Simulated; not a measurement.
Property card for CdO

These are results of DFT PBE, scalar-relativistic, plane waves, PAW, not measurements.

Cutoff 420 eV; k points 12×12×10 on the computed 4-atom cell (Γ-centred); Gaussian smearing, width 0.10 eV; no spin polarisation.

The structure is relaxed at this level of theory with its symmetry kept, and needn't be the ground state of this composition.

```xyz
4
Lattice="3.9020 0.0000 0.0000 -1.9510 3.3792 0.0000 0.0000 0.0000 4.8267" Properties=species:S:1:pos:R:3 pbc="T T T"
Cd    0.0000    2.2528    1.2067
Cd    1.9510    1.1264    3.6200
O     1.9510    1.1264    1.2067
O     0.0000    2.2528    3.6200
```

Formation energy from the elements' standard states (uncorrected)?

-1.010 eV/atom.

Kohn–Sham band gap?

zero, with almost no states at the Fermi level.

Density of states at the Fermi level?

0.0 states/eV per cell.

Orbital (Löwdin) character within 0.5 eV of the Fermi level?

O 2p 86 %, Cd 4d 11 %.

Bader charge by site (e)?

Cd (2 in the cell) 1.15, O (2 in the cell) -1.15.

The cell was found from a structure generator's guess, not taken from experiment. Löwdin shares on free-atom orbitals overweight diffuse shells.

Wall time of the runs with 4 atoms in the input, where recorded: PBE cell relaxation, 28 s; PBE single point, 34 s. They ran on one thread of Intel Xeon 6975P-C (Granite Rapids). This isn't a like-for-like benchmark. The hosts were shared with other jobs. The program was a development build.
